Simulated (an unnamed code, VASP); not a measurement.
# TePt in VASP and in the unnamed code

Contents of INCAR:

```
PREC = Accurate
ENCUT = 520
EDIFF = 1E-6
ISMEAR = 0
SIGMA = 0.05
LREAL = False
LASPH = True
NELM = 80
ALGO = Normal
ISIF = 2
LWAVE = False
LCHARG = False
ISPIN = 2
MAGMOM = 0.5 0
LORBIT = 11
LMAXMIX = 4
LDAU = True
LDAUTYPE = 2
LDAUL = 2 -1
LDAUU = 5 0
LDAUJ = 0 0
LDAUPRINT = 1
METAGGA = R2SCAN
LMIXTAU = True
```

KPOINTS

```
Automatic mesh
0
Gamma
  5 5 5
```

Contents of POSCAR:

```
TePt
1.0
    0.0000000000      3.2450425500      3.2450425500
    3.2450425500      0.0000000000      3.2450425500
    3.2450425500      3.2450425500      0.0000000000
Pt Te
1 1
Direct
    0.0000000000      0.0000000000      0.0000000000
    0.2500000000      0.2500000000      0.2500000000
```

Contents of input.yaml:

```yaml
crystal:
  lattice:
    - [0.0, 3.24504255, 3.24504255]
    - [3.24504255, 0.0, 3.24504255]
    - [3.24504255, 3.24504255, 0.0]
  atoms:
    - { symbol: Pt, position: [0.0, 0.0, 0.0], spin: 0.5 }
    - { symbol: Te, position: [0.25, 0.25, 0.25] }
hamiltonian:
  xc: r2scan
  pseudopotentials: { kind: paw }
  hubbard: { sites: [{ species: Pt, l: d, u_eff: 5.0 }] }
magnetization:
  spin_polarized: true
kpoints:
  mp_grid: { grid: [5, 5, 5] }
scf:
  occupations: { method: gaussian, width: 0.05 }
output:
  forces: true
  stress: true
  eigenvalues: true
```

Measurements of this composition are mostly on another form, of space group No. 166.

Alike in both runs: task single point; functional r2SCAN; k mesh 5 × 5 × 5; occupations gaussian, width 0.05 eV; collinear spin, ferromagnetic start; Hubbard terms Pt d U = 5 eV.

|  | VASP | unnamed code |
| --- | --- | --- |
| version | VASP 6.6.1 | unnamed code |
| potentials or method | VASP PAW PBE potentials, release 64 (Pt, Te) | unnamed-code PAW |
| plane-wave cutoff (eV) | 520 | 500 |
| valence electrons in the cell | 16 | 34 |

VASP gave:

```
gap on the k mesh at the Fermi level (eV)                     : none
pressure (GPa)                                                : -13.1
net moment per atom (μB)                                      : 0.10
size of the moment on the site where the two differ most (μB) : 0.13
```

Estimate the unnamed code's values.

gap on the k mesh at the Fermi level (eV): none; pressure (GPa): -12.0; net moment per atom (μB): 0.09; size of the moment on the site where the two differ most (μB): 0.09.

Site moments also hang on the region over which each program counts them. The programs project onto different local orbitals, so the same U acts differently. A gap of «none» marks a metal or a gap that the smearing closes. The two sets of potentials don't hold the same shells in valence.

Caveats: the U is typed as a test and isn't derived for this compound; the PAW data sets were made with another functional, which shifts forces and pressure a little (VASP); the magnetic or orbital state may not be the lowest (unnamed code); the PAW data sets come from PBE, with cores solved anew for the run's functional, which leaves a small shift of forces and pressure (unnamed code). The state reached can hang on the start; a lower one may exist. The runs have no spin-orbit coupling, so splittings on Pt, Te are missing.

Time and hardware:

- unnamed code: 14 s of wall time on 2 threads of an Arm Neoverse V1, started by `dft run input.yaml --threads 2 --pin off --max-ram 5632MiB --backend cpu --events-out ev --progress --plain --runs-dir out`.

Each run was timed once on a host shared with other jobs, which can slow it. A run may also have computed things that aren't shown. The unnamed code was a development build. These times show the scale of the cost.
